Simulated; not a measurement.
Method: DFT PBE, scalar-relativistic, plane waves, PAW. Settings: cutoff 420 eV, Γ-centred meshes spaced at most about 0.3 Å⁻¹, and about 0.25 Å⁻¹ or finer for metals (2π included), Gaussian smearing. No spin polarisation.

Each guess is relaxed in cell and atoms at zero pressure, on a coarse mesh first where it starts far from rest and then on a converged one. The steps can't lower the symmetry of the start, but it can rise. Energies are static (0 K, no zero-point motion).

Two unrelaxed guesses for Ta3AlN4:

A.

Space group P-6m2 (No. 187). a = 6.316 Å, b = 6.316 Å, c = 3.099 Å, α = 90.00°, β = 90.00°, γ = 120.00°
| atom | site | symmetry | x | y | z |
| --- | --- | --- | --- | --- | --- |
| Ta | 3k | mm2 | 0.0000 | 0.5000 | 0.5000 |
| Al | 1b | -6m2 | 0.0000 | 0.0000 | 0.5000 |
| N | 3j | mm2 | 0.8333 | 0.6667 | 0.0000 |
| N | 1c | -6m2 | 0.3333 | 0.6667 | 0.0000 |

B.

Space group Cmmm (No. 65). a = 6.715 Å, b = 9.496 Å, c = 3.357 Å, α = 90.00°, β = 90.00°, γ = 90.00°
| atom | site | symmetry | x | y | z |
| --- | --- | --- | --- | --- | --- |
| Ta | 2a | mmm | 0.0000 | 0.0000 | 0.0000 |
| Ta | 4f | ..2/m | 0.2500 | 0.2500 | 0.5000 |
| Al | 2b | mmm | 0.5000 | 0.0000 | 0.0000 |
| N | 4i | m2m | 0.5000 | 0.2500 | 0.0000 |
| N | 4h | 2mm | 0.2500 | 0.0000 | 0.5000 |

Task: Which guess leads to the lower structure, and by how much?

Result: B ends lower, by 58 meV/atom. A: P-6m2 at 13.4 Å³/atom → P-6m2 at 10.6 Å³/atom; B: Cmmm at 13.4 Å³/atom → Cmmm at 10.3 Å³/atom. Counting N atoms around Al and Ta (those within 1.25 times the shortest such distance or 1.15 times the sum of covalent radii, 1.27 where that leaves under three), the end of A and the end of B both have Ta 6, Al 6. End of A. Conventional cell: a = 5.876 Å, c = 2.839 Å. Ta has 6 N at 2.21–2.23 Å, 6 Ta at 2.84–2.97 Å and 2 Al at 2.94 Å; around Al lie 6 N at 2.20 Å, 2 Al at 2.84 Å and 6 Ta at 2.94 Å; around N on a site of symmetry mm2 lie 2 Al at 2.20 Å and 4 Ta at 2.21 Å; 1 more site not described. End of B. Conventional cell: a = 6.341 Å, b = 8.688 Å, c = 2.978 Å. Ta on a site of symmetry mmm is surrounded by 6 N at 2.32–2.33 Å, 10 Ta at 2.98–3.07 Å and 2 Al at 3.17 Å; Al has 6 N at 2.03 Å, 2 Al at 2.98 Å and 10 Ta at 3.07–3.17 Å; N on a site of symmetry m2m is surrounded by 1 Al at 2.03 Å, 4 Ta at 2.18 Å and 1 Ta at 2.32 Å; 2 more sites not described.

Ends held by symmetry can be saddle points. Neither end is the lowest form computed: that has Ta and Al ordered on tungsten carbide sites, space group P-6m2 (No. 187) and lies 86 meV/atom below the better end. Spin–orbit coupling, which can matter for Ta, is left out. Some candidate types were left out of the draw beforehand, so a known form may be missing.
